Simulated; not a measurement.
# YbFe₂P₂, a known structure type with other elements, at an estimated volume

```yaml
crystal:
  lattice:
    - [0.00000, 3.85535, 0.00000]
    - [3.85535, 0.00000, 0.00000]
    - [1.92767, 1.92767, -5.32225]
  atoms:
    - { symbol: P, position: [0.37500, 0.37500, 0.25000] }
    - { symbol: P, position: [0.62500, 0.62500, 0.75000] }
    - { symbol: Yb, position: [0.00000, 0.00000, 0.00000] }
    - { symbol: Fe, position: [0.75000, 0.25000, 0.50000] }
    - { symbol: Fe, position: [0.25000, 0.75000, 0.50000] }
```

The numbers come from plane-wave PAW DFT: LDA, no spin polarisation, 420 eV, 6×6×6 Γ-centred k points, cold occupations (width 0.0393 eV). Nothing was relaxed.

(1) Metal or insulator?

(2) How is the charge shared?

(3) Where is the largest force?

(4) Is the cell too large or too small?

Origin: a known structure type with other elements, at an estimated volume, so it need not be a known compound. Caveats: no spin polarisation, so a magnetic state may lie lower; atoms or cell far from equilibrium; f levels without a U or exact exchange are poorly placed.

## Answers

(1) It is a metal, with about 7.9 states/eV a cell as the mean within 0.25 eV of the Fermi level, mostly Fe d (58 %) and Yb f (29 %).

(2) Bader charges in e: Yb +1.37, Fe +0.14, P -0.83. In the mean Yb gives up most and P takes most.

(3) The largest is on P1 (and as large on other atoms): 2.65 eV/Å, components (0.00, 0.00, -2.65). It makes 55° with the line to a nearest neighbour, Fe4 at 2.34 Å.

(4) The pressure is -24.7 GPa (compression positive), so with the atoms held at these fractions the cell would first shrink; the forces are large, so a full relaxation may end otherwise. The principal stresses -28.7, -22.6, -22.6 GPa differ, so its shape would change too.

Time and hardware: the run behind this (5 atoms in its input) needed 37 s (wall time) on one thread (processor not recorded). The program was a development build.
